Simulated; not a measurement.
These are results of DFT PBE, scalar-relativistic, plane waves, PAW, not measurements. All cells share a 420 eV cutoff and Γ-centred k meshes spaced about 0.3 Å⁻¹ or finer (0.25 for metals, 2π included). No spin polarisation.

This relaxed ZrSi₇ cell comes from a structure search over trial cells.

```cif
data_structure
_symmetry_space_group_name_H-M 'P 1'
_symmetry_Int_Tables_number 1
_cell_length_a 5.1010
_cell_length_b 5.2577
_cell_length_c 9.6936
_cell_angle_alpha 90.000
_cell_angle_beta 99.587
_cell_angle_gamma 90.000
_cell_volume 256.35
loop_
_atom_site_label
_atom_site_type_symbol
_atom_site_fract_x
_atom_site_fract_y
_atom_site_fract_z
_atom_site_occupancy
Zr1 Zr 0.56714 0.00092 0.72435 1
Zr2 Zr 0.43286 0.50092 0.27565 1
Si1 Si 0.16580 0.02640 0.27129 1
Si2 Si 0.33466 0.51156 0.73917 1
Si3 Si 0.41845 0.26442 0.96778 1
Si4 Si 0.23811 0.75941 0.49654 1
Si5 Si 0.07884 0.76799 0.06240 1
Si6 Si 0.24135 0.26496 0.50713 1
Si7 Si 0.66534 0.01156 0.26083 1
Si8 Si 0.83420 0.52640 0.72871 1
Si9 Si 0.92115 0.26799 0.93760 1
Si10 Si 0.75865 0.76496 0.49287 1
Si11 Si 0.58156 0.76442 0.03222 1
Si12 Si 0.76189 0.25941 0.50346 1
Si13 Si 0.89156 0.40392 0.16804 1
Si14 Si 0.10844 0.90392 0.83196 1
```

Question: Is this structure dynamically stable?

Answer: As far as tested, yes. The phonons at Γ show no imaginary mode. (Phonon run: 6×6×4 k mesh, Gaussian smearing of 0.10 eV.) After random moves of the atoms it relaxes back. Other q points weren't tested. The optical modes at Γ run from 81 to 438 cm⁻¹. Around Zr lie 13 Si at 2.76–3.22 Å; around Si on its first site lie 6 Si at 2.42–2.58 Å, 1 Zr at 2.84 Å and 1 Zr at 3.08 Å; Si on its second site is surrounded by 6 Si at 2.54–2.66 Å and 2 Zr at 2.85–2.95 Å; around Si on its third site lie 7 Si at 2.50–2.93 Å, 1 Zr at 2.94 Å, 3 Si at 3.20–3.37 Å and 1 Zr at 3.22 Å; 4 more sites not described.

Phonons of metals hang on the k mesh and the smearing.

Wall time of the runs, where recorded: PBE cell relaxation (16 atoms), 66 s on 4 threads; PBE phonon run, 6.9 min on 3 threads. They ran on AMD EPYC 9R45 (Zen 5). Launch command of the longer: `dft run input.yaml --threads 3 --pin off --max-ram 7680MiB --backend cpu --events-out ev --progress --plain --runs-dir out`. Each time covers all that its run computed. The hosts were shared, so the times are rough. The program was a development build.
